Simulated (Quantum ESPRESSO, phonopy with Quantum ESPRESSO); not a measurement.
# Grüneisen parameters and expansion of HfO2 (Fm-3m), part 6 of 8

Aim: how the vibrations of HfO2 shift with volume, and the expansion that follows.

Quantum ESPRESSO 7.5; DFT PBEsol, scalar-relativistic, plane waves, GBRV ultrasoft pseudopotentials.

So far. Step 5 (Born charges and dielectric tensor): The Born charges sum to zero within 9.3e-4 e; the rest is removed before use. Acoustic frequencies in this log differ from zero by the error of the sum rule, which ph.x does not impose. This version of ph.x has a suspected fault in its gradient-corrected response, so the tensors carry some doubt. Step 6 (A displaced supercell): At this level the gap is 3.77 eV on the k-mesh of the self-consistent run, which can miss the band edges.

### Step 8. Phonons, V/V0 1

This step: DFT PBEsol, scalar-relativistic, plane waves, GBRV ultrasoft pseudopotentials (phonopy with Quantum ESPRESSO 4.10.0 / 7.5).

Run time: 5.7 min. Hardware: 4 threads of Arm Neoverse V1, shared host; 21 min of CPU time.

Numbers from this step:

```yaml
point_group: m-3m
highest_frequency: 700 cm⁻¹
lowest_frequency_on_the_path: -212.8 cm⁻¹
```

Phonopy, LO-TO term from ph.x's tensors. Phonon branches along the path, in cm⁻¹:

| point | branch 1 | branch 2 | branch 3 | branch 4 | branch 5 | branch 6 | branch 7 | branch 8 | branch 9 |
| --- | --- | --- | --- | --- | --- | --- | --- | --- | --- |
| Γ | 0 | 0 | 0 | 249 | 249 | 588 | 588 | 588 | 627 |
| halfway | 76 | 76 | 194 | 293 | 293 | 400 | 586 | 586 | 666 |
| X | -213 | 101 | 101 | 258 | 314 | 314 | 570 | 570 | 700 |
| halfway | -179 | 102 | 117 | 247 | 323 | 327 | 566 | 574 | 692 |
| U | 34 | 103 | 148 | 219 | 349 | 360 | 553 | 584 | 670 |
| jump to K | 34 | 103 | 148 | 219 | 349 | 360 | 553 | 584 | 670 |
| halfway | 97 | 97 | 165 | 282 | 416 | 498 | 504 | 601 | 616 |
| Γ | 0 | 0 | 0 | 249 | 249 | 588 | 588 | 588 | 627 |
| halfway | 82 | 82 | 142 | 346 | 346 | 551 | 551 | 553 | 608 |
| L | 92 | 92 | 196 | 413 | 413 | 510 | 523 | 523 | 596 |
| halfway | 100 | 148 | 192 | 307 | 315 | 458 | 507 | 615 | 620 |
| W | 104 | 186 | 188 | 188 | 188 | 476 | 476 | 640 | 640 |
| halfway | -142 | 103 | 131 | 238 | 286 | 374 | 547 | 592 | 683 |
| X | -213 | 101 | 101 | 258 | 314 | 314 | 570 | 570 | 700 |

The phonon branches as a text plot (rows in cm⁻¹):

```
    681 |     *************                                 *****
    643 |*****             ***       ****              *****
    605 |*******           ************* **************     **
    567 | *     ***********        ***  *****     ***         ***
    529 |  **              *     **          *********      **
    491 |    *              **  *                 **  ******
    453 |                     **                    *****  *
    415 |     **            **  *              *****        *
    377 |                 **     **          **     **       *
    339 |              ****                 *        *        **
    301 |     *********            **      *          *      ****
    263 |*****     *****      *************            *    * ***
    225 |       ***     *** **                          *  ***
    187 |     **           *****               *************
    149 |    *    *      ** **  ***         ***      ***   ***
    110 |  **     ***************  **      *    *****************
     72 | *  *****               ****    *******            *
     34 | ***             *        ***  *
     -4 |*                            **
    -42 |
    -80 |                *
   -118 |
   -156 |          **   *                                    *
   -194 |            ***                                      ***
         Γ           X  U|K            Γ         L        W     X
```

The modes has structure finer than the step of the table below, so its rows give means over 50 cm⁻¹, whole bins alone (the curve runs from -217 to 730 cm⁻¹). Peaks (cm⁻¹: height): Hf 98.8: 0.0519, 194.2: 0.0210; O 307.4: 0.0154, 587.5: 0.0295.

Phonopy on the run's constants, 19x19x19 mesh, Gaussian sigma 6.8 cm⁻¹. Table of modes by wavenumber; means over each step; values in 1/cm⁻¹/cell:

| wavenumber (cm⁻¹) | Hf | O |
| --- | --- | --- |
| -150 | 0 | 5.3e-4 |
| -100 | 0 | 4.1e-4 |
| -50 | 0 | 2.6e-4 |
| 0 | 5.5e-5 | 9.5e-5 |
| 50 | 0.00285 | 5.9e-4 |
| 100 | 0.0284 | 9.0e-4 |
| 150 | 0.0111 | 0.00170 |
| 200 | 0.0137 | 0.00273 |
| 250 | 0.00266 | 0.00524 |
| 300 | 2.7e-4 | 0.0138 |
| 350 | 1.4e-4 | 0.0112 |
| 400 | 8.6e-5 | 0.0106 |
| 450 | 7.0e-5 | 0.00871 |
| 500 | 2.6e-5 | 0.00944 |
| 550 | 2.5e-5 | 0.0148 |
| 600 | 2.9e-4 | 0.0246 |
| 650 | 2.8e-4 | 0.0116 |
| 700 | 1.8e-5 | 0.00237 |

No LO-TO term. Modes at Γ, with each element's share of the kinetic energy:

| mode | frequency (cm⁻¹) | symmetry | Hf % | O % |
| --- | --- | --- | --- | --- |
| 1 | 0.0 | T1u | 85 | 15 |
| 2 | 0.0 | T1u | 85 | 15 |
| 3 | 0.0 | T1u | 85 | 15 |
| 4 | 249.1 | T1u | 15 | 85 |
| 5 | 249.1 | T1u | 15 | 85 |
| 6 | 249.1 | T1u | 15 | 85 |
| 7 | 588.2 | T2g | 0 | 100 |
| 8 | 588.2 | T2g | 0 | 100 |
| 9 | 588.2 | T2g | 0 | 100 |

Displacements in mode 6 (249.1 cm⁻¹), the largest set to 1:
```
Hf1  0.00  0.01 -0.18
O2   0.00 -0.08  1.00
O3   0.00 -0.08  1.00
```

Displacements in mode 8 (588.2 cm⁻¹), the largest set to 1:
```
Hf1  0.00  0.00  0.00
O2  -0.32  0.17  1.00
O3   0.32 -0.17 -1.00
```

The lowest frequency on the path is -213 cm⁻¹, so the cell is unstable here and gives no valid free energy.

The time given is that of the 2 pw.x runs on displaced cells behind this step.

### Step 9. Self-consistent run, V/V0 1.015

A tight ground state at this cell gives the energy of this member; its pressure is the stress at this cutoff, which can carry an offset from the finite basis.

This step: DFT PBEsol, scalar-relativistic, plane waves, GBRV ultrasoft pseudopotentials (Quantum ESPRESSO 7.5).

System of this step: HfO2. The structure is cubic, space group Fm-3m (No. 225). Conventional cell: a = 5.054 Å, b = 5.054 Å, c = 5.054 Å, α = 90.00°, β = 90.00°, γ = 90.00°. Nearest to Hf lie 8 O at 2.19 Å. Nearest to O lie 4 Hf at 2.19 Å. Farther neighbours and most contacts between anions are not listed.

The input, scf.in:

```
&control
   calculation = 'scf'
   prefix = 'x'
   outdir = './tmp'
   pseudo_dir = './pseudo'
   tprnfor = .true.
   tstress = .true.
/
&system
   ibrav = 0
   nat = 3
   ntyp = 2
   ecutwfc = 45.0
   ecutrho = 270.0
   occupations = 'fixed'
   nbnd = 14
/
&electrons
   conv_thr = 1.0d-12
   mixing_beta = 0.7
   electron_maxstep = 100
/
ATOMIC_SPECIES
 Hf    178.4900  Hf.upf
 O      15.9990  O.upf
CELL_PARAMETERS angstrom
     0.000000000    2.526988766    2.526988766
     2.526988766    0.000000000    2.526988766
     2.526988766    2.526988766    0.000000000
ATOMIC_POSITIONS crystal
 Hf     0.000000000   0.000000000   0.000000000
 O      0.250000000   0.250000000   0.250000000
 O      0.750000000   0.750000000   0.750000000
K_POINTS automatic
 8 8 8 0 0 0
```

The run is started by

```sh
$ OMP_NUM_THREADS=1 mpirun -n 4 pw.x -nk 4 -in scf.in > scf.out
```

Output:

```text
[banner, memory and clock lines left out]
Program PWSCF v.7.5

     Message from routine setup:
     using ibrav=0 with symmetry is DISCOURAGED, use correct ibrav instead

     G-vector sticks info

     bravais-lattice index     =            0
     lattice parameter (alat)  =       6.7533  a.u.
     unit-cell volume          =     217.7893 (a.u.)^3
     number of atoms/cell      =            3
     number of atomic types    =            2
     number of electrons       =        24.00
[...]
atom    3 type  2   force =     0.00000000    0.00000000   -0.00000000

     Total force =     0.000000     Total SCF correction =     0.000000

     Computing stress (Cartesian axis) and pressure

     negative rho (up, down):  1.170E-01 0.000E+00
          total   stress  (Ry/bohr**3)                   (kbar)     P=      -38.83
[...]
0.00000000  -0.00026395   0.00000000            0.00      -38.83        0.00
   0.00000000   0.00000000  -0.00026395            0.00        0.00      -38.83

     XML data file, charge density, pseudopotentials, collected wavefunctions
[key lines of the parts left out:]
!    total energy              =    -223.48114640 Ry
convergence has been achieved in  17 iterations
```

The job ended after 6.6 s (4 MPI ranks; 26 s of CPU time).

At this level the gap is 3.74 eV on the k-mesh of the self-consistent run, which can miss the band edges.

### Step 10. Zone-centre response

In a polar crystal the Born charges and ε∞ give the long-range dipole term that a finite supercell misses. They are those of this k-mesh and were not tested on a denser one; where the gap is small they converge slowly, and the LO modes with them.

The input, ph.in:

```
phonons
&inputph
   prefix = 'x'
   outdir = './tmp'
   fildyn = 'x.dyn'
   tr2_ph = 1.0d-18
   epsil = .true.
/
0.000000000 0.000000000 0.000000000
```

scf.in is that of step 9.

The run is started by

```sh
$ OMP_NUM_THREADS=1 mpirun -n 4 ph.x -nk 4 -in ph.in > ph.out
```

Output:

```text
[banner, memory and clock lines left out]
Program PHONON v.7.5

     ./tmp/x.save/

     IMPORTANT: XC functional enforced from input :
     Exchange-correlation= PBESOL
                           (   1   4  10   8   0   0   0)
     Any further DFT definition will be discarded
     Please, verify this is what you really want

     G-vector sticks info

     negative rho (up, down):  1.170E-01 0.000E+00
     Reading collected, re-writing distributed wavefunctions in ./tmp/

     Number and degeneracy of irreps per q-point
[...]
freq (    1) =      -0.452720 [THz] =     -15.101126 [cm-1]
     freq (    2) =      -0.452720 [THz] =     -15.101126 [cm-1]
     freq (    3) =      -0.452720 [THz] =     -15.101126 [cm-1]
[...]
freq (    8) =      17.229233 [THz] =     574.705367 [cm-1]
     freq (    9) =      17.229233 [THz] =     574.705367 [cm-1]
 **************************************************************************

     Mode symmetry, O_h (m-3m)  point group:

     freq (   1-   3) =        -15.1  [cm-1]   --> T_1u G_15  G_4- I
     freq (   4-   6) =        232.6  [cm-1]   --> T_1u G_15  G_4- I
     freq (   7-   9) =        574.7  [cm-1]   --> T_2g G_25' G_5+ R
```

It took 1.9 min on 4 MPI ranks; 7.5 min of CPU time.

The Born charges sum to zero within 9.3e-4 e; the rest is removed before use. Acoustic frequencies in this log differ from zero by the error of the sum rule, which ph.x does not impose. This version of ph.x has a suspected fault in its gradient-corrected response, so the tensors carry some doubt.

### Step 11. A displaced supercell

One atom (for the harmonic constants) or a pair of atoms (for the cubic ones) is moved by a few hundredths of an ångström; the forces on all atoms give a column of force constants. The threshold is tight because the forces are small.

System of this step: HfO2. Symmetry: Imm2, No. 44, orthorhombic system. The conventional cell has a = 7.147 Å, b = 10.108 Å, c = 7.147 Å, α = 90.00°, β = 90.00°, γ = 90.00°. Hf has 8 O at 2.17 to 2.20 Å nearest. Hf has 8 O at 2.19 Å nearest. Nearest to O lie 4 Hf at 2.17 to 2.19 Å. Farther neighbours and most contacts between anions are not listed.

The input, disp-00001.in:

```
&control
   calculation = 'scf'
   prefix = 'x'
   outdir = './tmp'
   pseudo_dir = './pseudo'
   tprnfor = .true.
   disk_io = 'none'
/
&system
   ibrav = 0
   nat = 24
   ntyp = 2
   ecutwfc = 45.0
   ecutrho = 270.0
   occupations = 'fixed'
   nbnd = 98
/
&electrons
   conv_thr = 1.0d-11
   mixing_beta = 0.7
   electron_maxstep = 100
/
ATOMIC_SPECIES
 Hf    178.4900  Hf.upf
 O      15.9990  O.upf
CELL_PARAMETERS angstrom
     0.000000000    5.053977533    5.053977533
     5.053977533    0.000000000    5.053977533
     5.053977533    5.053977533    0.000000000
ATOMIC_POSITIONS crystal
 Hf     0.002798219   0.000000000   0.000000000
 Hf     0.500000000   0.000000000   0.000000000
 Hf     0.000000000   0.500000000   0.000000000
 Hf     0.500000000   0.500000000   0.000000000
 Hf     0.000000000   0.000000000   0.500000000
 Hf     0.500000000   0.000000000   0.500000000
 Hf     0.000000000   0.500000000   0.500000000
 Hf     0.500000000   0.500000000   0.500000000
 O      0.125000000   0.125000000   0.125000000
 O      0.625000000   0.125000000   0.125000000
 O      0.125000000   0.625000000   0.125000000
 O      0.625000000   0.625000000   0.125000000
 O      0.125000000   0.125000000   0.625000000
 O      0.625000000   0.125000000   0.625000000
 O      0.125000000   0.625000000   0.625000000
 O      0.625000000   0.625000000   0.625000000
 O      0.375000000   0.375000000   0.375000000
 O      0.875000000   0.375000000   0.375000000
 O      0.375000000   0.875000000   0.375000000
 O      0.875000000   0.875000000   0.375000000
 O      0.375000000   0.375000000   0.875000000
 O      0.875000000   0.375000000   0.875000000
 O      0.375000000   0.875000000   0.875000000
 O      0.875000000   0.875000000   0.875000000
K_POINTS automatic
 3 3 3 0 0 0
```

The run is started by

```sh
$ OMP_NUM_THREADS=1 mpirun -n 2 pw.x -nk 2 -in disp-00001.in > disp-00001.out
```

Output:

```text
[banner, memory and clock lines left out]
Program PWSCF v.7.5

     Message from routine setup:
     using ibrav=0 with symmetry is DISCOURAGED, use correct ibrav instead

     G-vector sticks info

     bravais-lattice index     =            0
     lattice parameter (alat)  =      13.5066  a.u.
     unit-cell volume          =    1742.3144 (a.u.)^3
     number of atoms/cell      =           24
     number of atomic types    =            2
     number of electrons       =       192.00
[...]
atom    1 type  1   force =     0.00000000   -0.00796904   -0.00796904
     atom    2 type  1   force =    -0.00000000    0.00494015    0.00494015
     atom    3 type  1   force =     0.00240649   -0.00246291    0.00253292
[...]
atom   23 type  2   force =     0.00041744    0.00046068    0.00046068
     atom   24 type  2   force =    -0.00058510    0.00026808    0.00026808

     Total force =     0.016155     Total SCF correction =     0.000009
     Message from routine punch:
     Nothing written, as per user request (disk_io='none')
[key lines of the parts left out:]
!    total energy              =   -1787.84891971 Ry
convergence has been achieved in  18 iterations
```

Elapsed: 4.7 min, on 2 MPI ranks.

### Step 12. Phonons, V/V0 1.015

This step: DFT PBEsol, scalar-relativistic, plane waves, GBRV ultrasoft pseudopotentials (phonopy with Quantum ESPRESSO 4.10.0 / 7.5).

The job ended after 5.8 min (4 threads; 21 min of CPU time).

The lowest frequency on the path is -223 cm⁻¹, so the cell is unstable here and gives no valid free energy. The highest zone-centre mode (no LO–TO term) moved by -2.3 % for a volume change of +1.5 %.

The time given is that of the 2 pw.x runs on displaced cells behind this step.

### Step 13. Ground state at this cell, V/V0 0.985

A tight ground state at this cell gives the energy of this member; its pressure is the stress at this cutoff, which can carry an offset from the finite basis.

This step: DFT PBEsol, scalar-relativistic, plane waves, GBRV ultrasoft pseudopotentials (Quantum ESPRESSO 7.5).

System of this step: HfO2. Symmetry: Fm-3m, No. 225, cubic system. Conventional cell: a = 5.004 Å, b = 5.004 Å, c = 5.004 Å, α = 90.00°, β = 90.00°, γ = 90.00°. Hf has 8 O at 2.17 Å nearest. Nearest to O lie 4 Hf at 2.17 Å. Farther neighbours and most contacts between anions are not listed.

scf.in, as its differences from that of step 10:

```diff
@@ -26,5 +26,5 @@
 CELL_PARAMETERS angstrom
-     0.000000000    2.526988766    2.526988766
-     2.526988766    0.000000000    2.526988766
-     2.526988766    2.526988766    0.000000000
+     0.000000000    2.501842931    2.501842931
+     2.501842931    0.000000000    2.501842931
+     2.501842931    2.501842931    0.000000000
 ATOMIC_POSITIONS crystal
```

The run is started by

```sh
$ OMP_NUM_THREADS=1 mpirun -n 4 pw.x -nk 4 -in scf.in > scf.out
```

Output:

```text
[banner, memory and clock lines left out]
Program PWSCF v.7.5

     Message from routine setup:
     using ibrav=0 with symmetry is DISCOURAGED, use correct ibrav instead

     G-vector sticks info

     bravais-lattice index     =            0
     lattice parameter (alat)  =       6.6861  a.u.
     unit-cell volume          =     211.3522 (a.u.)^3
     number of atoms/cell      =            3
     number of atomic types    =            2
     number of electrons       =        24.00
[...]
atom    3 type  2   force =     0.00000000   -0.00000000   -0.00000000

     Total force =     0.000000     Total SCF correction =     0.000000

     Computing stress (Cartesian axis) and pressure

     negative rho (up, down):  1.169E-01 0.000E+00
          total   stress  (Ry/bohr**3)                   (kbar)     P=       42.59
[...]
-0.00000000   0.00028952  -0.00000000           -0.00       42.59       -0.00
  -0.00000000  -0.00000000   0.00028952           -0.00       -0.00       42.59

     XML data file, charge density, pseudopotentials, collected wavefunctions
[key lines of the parts left out:]
!    total energy              =    -223.48096330 Ry
convergence has been achieved in  18 iterations
```

Run time: 6.8 s. Hardware: 4 MPI ranks; 27 s of CPU time.

The run ends at a pressure of 4.26 GPa.

### Step 14. Zone-centre response

In a polar crystal the Born charges and ε∞ give the long-range dipole term that a finite supercell misses. They are those of this k-mesh and were not tested on a denser one; where the gap is small they converge slowly, and the LO modes with them.

ph.in is that of step 10.

scf.in is that of step 13.

The run is started by

```sh
$ OMP_NUM_THREADS=1 mpirun -n 4 ph.x -nk 4 -in ph.in > ph.out
```

Output:

```text
[banner, memory and clock lines left out]
Program PHONON v.7.5

     ./tmp/x.save/

     IMPORTANT: XC functional enforced from input :
     Exchange-correlation= PBESOL
                           (   1   4  10   8   0   0   0)
     Any further DFT definition will be discarded
     Please, verify this is what you really want

     G-vector sticks info

     negative rho (up, down):  1.169E-01 0.000E+00
     Reading collected, re-writing distributed wavefunctions in ./tmp/

     Number and degeneracy of irreps per q-point
[...]
freq (    1) =      -0.439903 [THz] =     -14.673598 [cm-1]
     freq (    2) =      -0.439903 [THz] =     -14.673598 [cm-1]
     freq (    3) =      -0.439903 [THz] =     -14.673598 [cm-1]
[...]
freq (    8) =      18.040855 [THz] =     601.778141 [cm-1]
     freq (    9) =      18.040855 [THz] =     601.778141 [cm-1]
 **************************************************************************

     Mode symmetry, O_h (m-3m)  point group:

     freq (   1-   3) =        -14.7  [cm-1]   --> T_1u G_15  G_4- I
     freq (   4-   6) =        264.1  [cm-1]   --> T_1u G_15  G_4- I
     freq (   7-   9) =        601.8  [cm-1]   --> T_2g G_25' G_5+ R
```

It took 1.8 min on 4 MPI ranks; 7.3 min of CPU time.

ε∞:

```
5.25 0.00 0.00
0.00 5.25 0.00
0.00 0.00 5.25
```

The Born charges sum to zero within 9.1e-4 e; the rest is removed before use. Acoustic frequencies in this log differ from zero by the error of the sum rule, which ph.x does not impose. This version of ph.x has a suspected fault in its gradient-corrected response, so the tensors carry some doubt.

### Step 15. A displaced supercell

One atom (for the harmonic constants) or a pair of atoms (for the cubic ones) is moved by a few hundredths of an ångström; the forces on all atoms give a column of force constants. The threshold is tight because the forces are small.

System of this step: HfO2. The structure is orthorhombic, space group Imm2 (No. 44). The conventional cell has a = 7.076 Å, b = 10.007 Å, c = 7.076 Å, α = 90.00°, β = 90.00°, γ = 90.00°. Hf has 8 O at 2.15 to 2.18 Å nearest. Nearest to Hf lie 8 O at 2.17 Å. O has 4 Hf at 2.15 to 2.17 Å nearest. Farther neighbours and most contacts between anions are not listed.

disp-00001.in, as its differences from that of step 11:

```diff
@@ -26,7 +26,7 @@
 CELL_PARAMETERS angstrom
-     0.000000000    5.053977533    5.053977533
-     5.053977533    0.000000000    5.053977533
-     5.053977533    5.053977533    0.000000000
+     0.000000000    5.003685863    5.003685863
+     5.003685863    0.000000000    5.003685863
+     5.003685863    5.003685863    0.000000000
 ATOMIC_POSITIONS crystal
- Hf     0.002798219   0.000000000   0.000000000
+ Hf     0.002826344   0.000000000   0.000000000
  Hf     0.500000000   0.000000000   0.000000000
```

The run is started by

```sh
$ OMP_NUM_THREADS=1 mpirun -n 2 pw.x -nk 2 -in disp-00001.in > disp-00001.out
```

Output:

```text
[banner, memory and clock lines left out]
Program PWSCF v.7.5

     Message from routine setup:
     using ibrav=0 with symmetry is DISCOURAGED, use correct ibrav instead

     G-vector sticks info

     bravais-lattice index     =            0
     lattice parameter (alat)  =      13.3722  a.u.
     unit-cell volume          =    1690.8174 (a.u.)^3
     number of atoms/cell      =           24
     number of atomic types    =            2
     number of electrons       =       192.00
[...]
atom    1 type  1   force =    -0.00000000   -0.00908466   -0.00908466
     atom    2 type  1   force =    -0.00000000    0.00514667    0.00514667
     atom    3 type  1   force =     0.00251188   -0.00253886    0.00263417
[...]
atom   23 type  2   force =     0.00013809    0.00072091    0.00072091
     atom   24 type  2   force =    -0.00033033    0.00050848    0.00050848

     Total force =     0.017609     Total SCF correction =     0.000003
     Message from routine punch:
     Nothing written, as per user request (disk_io='none')
[key lines of the parts left out:]
!    total energy              =   -1787.84751794 Ry
convergence has been achieved in  19 iterations
```

Run time: 4.7 min. Hardware: 2 MPI ranks; 9.5 min of CPU time.

[end of part 6 of 8]

[Logs are printed without paths, hosts, clocks, repeated set-up lines and the standing remarks that a program may print on its own settings, such as how far it seeks lower states.]

[Hosts, paths, dates, database ids (printed as entryN), source tags and the programs' standing remarks are cut or masked in the printed files.]

[A step with changed settings may run another functional than the one named; its input shows which.]

[Of the runs on displaced cells, only some may be shown.]
